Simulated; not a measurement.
# Two states of VAgBi2Se5

```yaml
crystal:
  lattice:
    - [6.40219, -0.09558, -0.20276]
    - [3.28416, -5.71120, -0.11566]
    - [2.25391, -0.04777, -6.80232]
  atoms:
    - { symbol: V, position: [0.33259, 0.35006, 0.99728] }
    - { symbol: Se, position: [0.94647, 0.65101, 0.27484] }
    - { symbol: Ag, position: [0.66131, 0.68422, 0.00662] }
    - { symbol: Se, position: [0.73465, 0.03132, 0.73978] }
    - { symbol: Se, position: [0.23604, 0.04947, 0.24025] }
    - { symbol: Bi, position: [0.06452, 0.99194, 0.83420] }
    - { symbol: Bi, position: [0.92552, 0.01748, 0.18367] }
    - { symbol: Se, position: [0.55509, 0.32353, 0.24915] }
    - { symbol: Se, position: [0.09801, 0.32576, 0.73830] }
```

Level: PBE; 420 eV; 4×3×3 (shifted by 0.5, 0, 0.5 steps) mesh; fermi-dirac occupations (width 0.1 eV); the program, fixed geometry. The cell carries a charge of +2 e on a uniform background.

State A: V1 up (collinear spin). State B: no moments (no spin polarisation).

Q: Compare the two self-consistent states.

A: State A is lower by 50.6 meV an atom at zero smearing; in free energy at this smearing B lies +47.3 meV an atom from A.

| state | free energy (meV/atom) | largest moment in a small sphere (μB) | net moment (μB/cell) | gap on mesh (eV) | pressure (GPa) | largest force (eV/Å) |
| --- | --- | --- | --- | --- | --- | --- |
| A | 0.0 | 1.81 | 1.66 | metal | n/a | 12.13 |
| B | 47.3 | 0.00 | 0.00 | 0.08 (under the smearing) | n/a | 12.40 |

Origin: a cell with a point defect, so it need not be a known compound. Caveats: the k mesh is coarse if the cell is a metal; atoms or cell far from equilibrium; charged cell with a uniform background.

Of two timed runs behind this (inputs of 9 atoms), the shorter needed 18 s of wall time and the longer 41 s, on 2 threads (processor not recorded). The program was a development build.
